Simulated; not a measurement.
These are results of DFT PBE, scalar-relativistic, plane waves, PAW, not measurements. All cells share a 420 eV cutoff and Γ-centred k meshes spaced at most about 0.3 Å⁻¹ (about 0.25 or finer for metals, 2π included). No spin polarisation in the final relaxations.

All energies are static (0 K, no zero-point motion).

Compare these two cells of Ti₃WN₄, each relaxed at this level.

A. Space group Pm-3m (No. 221), cubic, a = 4.269 Å. Ti has 6 N at 2.13 Å, 4 W at 3.02 Å and 8 Ti at 3.02 Å; W is surrounded by 6 N at 2.13 Å and 12 Ti at 3.02 Å; N on a site of symmetry 4/mmm has 2 W at 2.13 Å and 4 Ti at 2.13 Å; N on a site of symmetry m-3m has 6 Ti at 2.13 Å.

B. Space group P-6m2 (No. 187), hexagonal, a = 5.767 Å, c = 2.750 Å. Ti is surrounded by 6 N at 2.12–2.18 Å, 6 Ti at 2.75–2.96 Å and 2 W at 2.88 Å; W is surrounded by 6 N at 2.15 Å, 2 W at 2.75 Å and 6 Ti at 2.88 Å; N on a site of symmetry mm2 has 2 W at 2.15 Å and 4 Ti at 2.18 Å; around N on a site of symmetry -6m2 lie 6 Ti at 2.12 Å.

Question: Which form is favoured at zero pressure, and by what margin per atom?

Answer: A is lower, by 71 meV/atom. A has Ti and W ordered on rock salt sites, space group Pm-3m (No. 221), 9.7 Å³/atom and no gap on its mesh; B has Ti and W ordered on tungsten carbide sites, space group P-6m2 (No. 187), 9.9 Å³/atom and no gap. Both come from invented guesses.

Spin–orbit coupling, which can matter for W, is left out. Cells relaxed within their symmetry can be saddle points.

Time and hardware: of two of the runs behind this (PBE cell relaxation; inputs of 8 atoms), the shorter took 19 s of wall time and the longer 45 s, on one thread of Intel Xeon 6975P-C (Granite Rapids). Launch command: `dft run input.yaml --threads 1 --pin off --max-ram 2560MiB --backend cpu --events-out ev --progress --plain --runs-dir out`. The hosts were shared, and the program was a development build.
